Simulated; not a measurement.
SnI2 (2H monolayer), relaxed with r2SCAN. The sheet's in-plane cell has a = 4.375 Å, b = 4.375 Å (γ = 120.0°), and its outermost atoms lie 4.03 Å apart along the normal. Sn has 6 I at 3.23 Å; I has 3 Sn at 3.23 Å.

```cif
data_structure
_symmetry_space_group_name_H-M 'P 1'
_symmetry_Int_Tables_number 1
_cell_length_a 4.3750
_cell_length_b 4.3750
_cell_length_c 31.0098
_cell_angle_alpha 90.000
_cell_angle_beta 90.000
_cell_angle_gamma 120.000
_cell_volume 514.03
loop_
_atom_site_label
_atom_site_type_symbol
_atom_site_fract_x
_atom_site_fract_y
_atom_site_fract_z
_atom_site_occupancy
Sn1 Sn 0.33333 0.66667 0.29023 1
I1 I 0.66667 0.33333 0.35524 1
I2 I 0.66667 0.33333 0.22523 1
```
Periodic in the plane only; c spans the vacuum.

3 runs of the program on this cell differ in the functional (and in the settings that go with it). Levels are in eV from each run's valence top; v1 is the last filled band, c1 the first empty one.

Run A, mean stress -0.1 N/m (compression positive):
```
     point     v2     v1    c1    c2
         Γ  -0.72  -0.45  3.55  3.72
         M  -1.10  -0.87  2.90  3.94
         K  -1.01  -0.40  2.70  4.72
K–Γ (0.70)  -0.88   0.00  3.42  3.83
```

Run B, mean stress 0.0 N/m (compression positive):
```
     point     v2     v1    c1    c2
         Γ  -0.73  -0.48  4.03  4.36
         M  -1.13  -0.92  3.48  4.50
         K  -1.04  -0.42  3.31  5.34
K–Γ (0.70)  -0.90   0.00  4.02  4.48
```

Run C, mean stress +2.8 N/m (compression positive):
```
     point     v2     v1    c1    c2
         Γ  -1.29  -0.49  8.45  8.76
         M  -1.80  -1.16  7.58  8.87
         K  -1.68  -0.55  7.35  9.91
K–Γ (0.70)  -1.51   0.00  8.27  8.88
```

Task: Match the runs to r2SCANh, PBE0, Hartree-Fock.

Result: A is r2SCANh, B is PBE0, C is Hartree-Fock. In order of the gap: r2SCANh 2.70, PBE0 3.31, Hartree-Fock 7.35 eV.

Simulation only: spin-unpolarised, and no claim that this is the phase found in nature.

Spin-orbit coupling is left out, which matters wherever the heavy atoms make up the band edges.

The stress of a hybrid is loosely converged in these runs.

Where an edge lies off the special points, it is a point of the mesh or the k point where a search put PBE's edge or least direct gap, reused for the other functionals, whose own edges may lie a little apart.

The meshes of the hybrids are coarse, so their gaps aren't converged to the digits shown.
